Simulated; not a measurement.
Structures of Be3Au: which is lowest?

Plane-wave DFT with scalar-relativistic PAW potentials, cutoff 420 eV, Γ-centred meshes chosen by cell and gap, Gaussian smearing with energies taken to zero width. Every cell was relaxed (cell and atoms) in a run of its own, within the symmetry of its start. Functional: PBE.

Relaxed structures (starts from databases or built by putting these elements on another compound's sites):
A. P6/mmm, 4 atoms in the computed cell, a = 4.039 Å, c = 4.429 Å; sites (symmetry × multiplicity) Be -6m2 × 2 + 6/mmm × 1, Au 6/mmm × 1; start: built
B. I4/mmm, 4 atoms in the computed cell, a = 3.503 Å, c = 6.907 Å; sites (symmetry × multiplicity) Be -4m2 × 4 + 4/mmm × 2, Au 4/mmm × 2; start: built

Rank them by energy. Could pressure change the order?

| structure | group | E − E(lowest) (meV/atom) | V (Å³/atom) | gap on mesh (eV) |
| --- | --- | --- | --- | --- |
| B | I4/mmm | 0.0 | 10.60 | 0.00 |
| A | P6/mmm | 372 | 15.65 | 0.00 |

B is lowest, 372 meV/atom under A. The lowest is also the densest of these, so pressure wouldn't bring one of the others in at first order. Other structures may lie lower than all of these, and vibrations aren't counted.

Spin-orbit coupling is left out, which matters for the bands of heavy elements.

Timing: of two timed runs behind this (PBE cell relaxation; inputs of 4 atoms), the shorter took 34 s of wall time and the longer 54 s, on one thread of Intel Xeon Platinum 8259CL (Skylake/Cascade Lake) or Intel Xeon Platinum 8488C (Sapphire Rapids). The hosts were shared with other jobs. The program was a development build.
